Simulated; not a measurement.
Calculated field gradients at the nuclei for SnO2 at a changed volume

The cell is a refined structure from the COD, relaxed with PBE at fixed cell and then changed (volume scaled by 1.04, ions relaxed).

```
Sn O
1.0
     4.80035    0.00000    0.00000
     0.00000    4.80035    0.00000
     0.00000    0.00000    3.22843
Sn O
2 4
Cartesian
  0.0000 0.0000 0.0000
  2.4002 2.4002 1.6142
  1.4702 1.4702 0.0000
  0.9300 3.8704 1.6142
  3.3301 3.3301 0.0000
  3.8704 0.9300 1.6142
```

Sites (sets of like atoms) are named by element and the number of their first atom in this list.

All values are calculated (DFT, PBE, plane waves and PAW, scalar-relativistic, 420 eV cutoff, Γ-centred 7×7×9 k-points, Fermi–Dirac smearing 0.02 eV), not measured.

V_zz is the principal component of the electric field gradient with the largest magnitude, η = (V_xx − V_yy)/V_zz and C_Q = eQV_zz/h.

O-17: I = 5/2, Q = -25.58 mb. Nuclear quadrupole moments: year-2017 set (Pyykkö).

```csv
site,atoms (order as listed),first shell,V_zz (10²¹ V/m²),η,C_Q (MHz)
Sn,"1, 2",6 O at 2.08 Å,5.16,0.89,–
O,"3, 4, 5, 6",3 Sn at 2.08 Å,-11.08,0.13,6.85
```

At O V_zz stands upright on the plane through its three neighbours (within 1°).

Sn has no stable isotope with a ground-state quadrupole moment in the table, so no C_Q is given.

Without spin–orbit coupling (the program notes it for Sn) the gradients can shift by some per cent, and by up to a factor of two, as the program warns.

Cost: the run behind this (6 atoms in its input) took 13 s of wall time on one thread of Intel Xeon 6975P-C (Granite Rapids), with a peak memory of 0.47 GiB. Launch command: `dft run input.yaml --threads 1 --pin off --max-ram 3072MiB --backend cpu --events-out ev --progress --plain --runs-dir out`. The host was shared, and the program was a development build.
